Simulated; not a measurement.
## Two states of NiO

```
Ni O
1.0
     4.12810    2.06405    2.06405
     2.06405    4.12810    2.06405
     2.06405    2.06405    4.12810
Ni O
2 2
Cartesian
  0.0000 0.0000 0.0000
  4.1281 4.1281 4.1281
  2.0640 2.0640 2.0640
  6.1921 6.1921 6.1921
```

Method: r2SCAN, with U_eff = 4.68 eV on Ni d (all-electron-ortho-atomic projectors); PAW, plane waves to 500 eV, 7×7×7 Γ-centred mesh, fermi-dirac occupations (width 0.1 eV), atoms fixed.

State A: Ni1 up, Ni2 up (collinear spin). State B: Ni1 up, Ni2 down (collinear spin).

Compare the two self-consistent states.

State B is lower by 44.2 meV an atom at zero smearing.

```tsv
state	free energy (meV/atom)	largest moment in a small sphere (μB)	net moment (μB/cell)	gap on mesh (eV)	pressure (GPa)	largest force (eV/Å)
A	44.2	1.74	4.00	3.00	14.8	0.00
B	0.0	1.70	0.00	4.03	12.2	0.00
```

Origin: a known structure type with other elements, at an estimated volume, so it need not be a known compound. Caveats: atoms or cell far from equilibrium; gaps of Fe, Co and Ni magnets come out low on these datasets; an odd or shifted mesh can miss the band edges, so this level's true gap may be smaller.

Of two timed runs behind this (inputs of 4 atoms), the shorter took 55 s of wall time and the longer 57 s, on one thread (processor not recorded). The program was a development build.
